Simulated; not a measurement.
Here is an unrelaxed guess for Cs₃In.

```cif
data_structure
_symmetry_space_group_name_H-M 'I4/mmm'
_symmetry_Int_Tables_number 139
_cell_length_a 5.5443
_cell_length_b 5.5443
_cell_length_c 11.1854
_cell_angle_alpha 90.000
_cell_angle_beta 90.000
_cell_angle_gamma 90.000
_cell_volume 343.84
loop_
_atom_site_label
_atom_site_type_symbol
_atom_site_symmetry_multiplicity
_atom_site_Wyckoff_symbol
_atom_site_fract_x
_atom_site_fract_y
_atom_site_fract_z
_atom_site_occupancy
Cs1 Cs 4 d 0.00000 0.50000 0.25000 1
Cs2 Cs 2 b 0.50000 0.50000 0.00000 1
In1 In 2 a 0.00000 0.00000 0.00000 1
```

The calculation used DFT PBE, scalar-relativistic, plane waves, PAW. Plane waves to 420 eV, a k mesh through Γ of 4×4×4 on the computed 4-atom cell and Gaussian smearing (0.10 eV); no spin polarisation.

The zero of energy is the elements' standard structures at the same level; no fitted shifts are applied.

Problem. Estimate its pressure, forces and energy as it stands.

Solution. The pressure is 3.7 GPa (the mean over three directions, positive in compression), the largest force is 0.00 eV/Å (symmetry fixes the atoms), and the energy is +0.31 eV/atom against the elements. The shortest distance is 3.92 Å.

Problem. Is it a good guess?

Solution. A rough one: relaxing gains about 0.20 eV/atom (the start's value is from the coarse mesh, so the gain is rough) in 19 ionic steps and ends at +0.11 eV/atom on the finer mesh. The symmetry stays I4/mmm (No. 139). The volume per atom grows by 50.3 %, from 43.0 to 64.6 Å³. The shortest distance goes from 3.92 Å (Cs–In and Cs–Cs) to 4.38 Å (Cs–In and Cs–Cs). The ratio c/a of the conventional cell changes by a factor of 0.71. Conventional cell: a = 7.108 Å, c = 10.230 Å. Cs on a site of symmetry -4m2 is surrounded by 4 Cs at 4.38 Å, 4 In at 4.38 Å and 6 Cs at 5.03–5.11 Å; around Cs on a site of symmetry 4/mmm lie 8 Cs at 4.38 Å and 6 In at 5.03–5.11 Å; In is surrounded by 8 Cs at 4.38 Å and 6 Cs at 5.03–5.11 Å.

The last run used a 10×10×10 mesh for its 4-atom cell and Gaussian smearing of 0.10 eV. The cell is a metal run without spin; a magnetic state may lie lower. The relaxation can't lower the symmetry of the start, and the grade says only how near the guess is to its own end. Symmetry constrained the relaxation, so the result can be a saddle point. Another cell of Cs3In relaxed alike, in P6_3/mmc, lies 49 meV/atom lower, so this cell isn't the stable form at this level.

Wall-clock times, where recorded: PBE single point (4 atoms), 8.1 s; PBE cell relaxation (3 runs, 4 to 8 atoms), 3.1 to 42 min each. They ran on one thread of Arm Neoverse N1. Launch command: `dft run input.yaml --threads 1 --pin off --max-ram 2560MiB --backend cpu --events-out ev --progress --plain --runs-dir out`. The times give a sense of scale, and aren't a controlled comparison. The hosts were shared with other jobs. The program was a development build.
